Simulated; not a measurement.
This trial cell of TiC3 was written down by chemical analogy (R-3m, No. 166). Its size is a guess.

Space group R-3m:H (No. 166). a = 3.185 Å, b = 3.185 Å, c = 15.368 Å, α = 90.00°, β = 90.00°, γ = 120.00°
| atom | site | symmetry | x | y | z |
| --- | --- | --- | --- | --- | --- |
| Ti | 3a | -3m | 0.0000 | 0.0000 | 0.0000 |
| C | 3b | -3m | 0.3333 | 0.6667 | 0.1667 |
| C | 6c | 3m | 0.3333 | 0.6667 | 0.2547 |

Method: DFT PBE, scalar-relativistic, plane waves, PAW. Cutoff 420 eV, Gaussian smearing, Γ-centred meshes. Cell and atoms relax first on a coarse mesh, the cell is then made exact in the group found at 0.06 to 0.08 Å, and last on a converged mesh; the steps can't lower the symmetry of their start. No spin polarisation.

A guess keeps its type if space group and coordination stay and the shape of the cell changes little (axis ratios within about 15 %, angles within 6°); the volume may change.

Problem. Will the relaxed cell still be of the starting type?

Solution. It keeps its type. The symmetry stays R-3m (No. 166). The volume per atom shrinks by 3.1 %, from 11.3 to 10.9 Å³. The shortest distance goes from 1.35 Å (C–C) to 1.31 Å (C–C). The ratio c/a of the conventional cell changes by a factor of 0.97. Counting neighbours within 15 % of an atom's shortest distance, the start has C 1/2, Ti 6 and the end C 1/2, Ti 6.

The zero of energy is the elements' standard structures at the same level; no fitted shifts are applied.

Problem. At what energy does it end?

Solution. +0.24 eV/atom. A positive value: parting into the elements would lower its energy.

The last run used a 12×12×12 mesh for its 4-atom cell and Gaussian smearing of 0.10 eV. The reference form of C is held partly by dispersion forces, which this level lacks. A structure relaxed within its symmetry needn't be a true minimum. Another cell of the same search, in Pmma, lies 295 meV/atom lower, so this cell isn't the stable form at this level.

In counts of neighbours, a slash parts the counts of unlike sites.

Wall-clock times, where recorded: PBE single point (4 atoms), 1.8 s; PBE cell relaxation (3 runs, 4 to 16 atoms), 3.6 s to 3.9 min each. They ran on one thread of AMD EPYC 9R45 (Zen 5). Launch command: `dft run input.yaml --threads 1 --pin off --max-ram 2560MiB --backend cpu --events-out ev --progress --plain --runs-dir out`. The times give a sense of scale, and aren't a controlled comparison. The hosts were shared, so the times are rough. The program was a development build.
